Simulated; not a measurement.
## A series in volume per atom on YN

Results calculated with an electronic-structure code, not measured. Periodic Kohn-Sham DFT of a crystal at fixed atoms; pressure and stress are positive in compression; the energy is the free energy less that of spherical unpolarised free atoms; site moments are those in the method's own spheres, positive along +z.

Cell of the first row (space group F-43m, No. 216):
```
cell vectors (Å)
   0.0000     2.5859     2.5859
   2.5859     0.0000     2.5859
   2.5859     2.5859     0.0000
atoms (fractions of the cell vectors)
Y   0.00000  0.00000  0.00000
N   0.25000  0.25000  0.25000
```

Settings of every row: method frozen-core PAW; functional PBE; relativity scalar; k mesh 12x12x12; filling fermi-dirac; smearing width 0.08 eV; wave cutoff 420 eV; paw set soft_2.

Atom start moment: 0 on all atoms.

Limits: the cell comes from a prototype or a list of computed structures and needn't be the stable phase.

```csv
row,volume per atom (Å³),pressure (GPa)
1,17.292,?
2,17.834,3.629
3,18.386,0.004
4,18.937,-3.13
5,19.489,-5.84
```

Question: what pressure should row 1 give?

Worked fit of pressure. Take u = (V_r/V)^(2/3) − 1 with V_r = 18.662 Å³ an atom, which is twice the finite (Eulerian) strain; such expansions in the strain, on which the Birch-Murnaghan equation of state is built, carry the rest volume and the bulk modulus. The shown rows have u = 0.03072, 0.00998, -0.0097, -0.02849. Least squares give pressure = −1.6228 + 159.067 × u + 387.24 × u² GPa; a straight line predicts inner rows, each left out in turn, worse (root mean square 0.22 against 0.0016 GPa). The rows lie off it by 0.000, 0.001, -0.001, 0.000. The pressure vanishes at u = 0.0100, or V = 18.39 Å³ an atom, and there the bulk modulus at fixed shape and fractions is B = −V dP/dV = (2/3)(1 + u) dP/du = 112 GPa. The withheld row has u = 0.05214, so the fit gives −1.6228 + 159.067 × (0.05214) + 387.24 × (0.05214)² = 7.724 GPa.

The calculation gave 7.747 GPa. The fit lies 0.023 GPa (0.17 % of the column's range) below it; its largest miss of a shown row is 0.001 GPa. This row lies beyond the range of the fit.

Time and hardware: 5 timed runs behind this (inputs of 2 atoms) took 3.4 to 18 s of wall time each (median 3.8 s), on one thread (processor not recorded). The program was a development build.
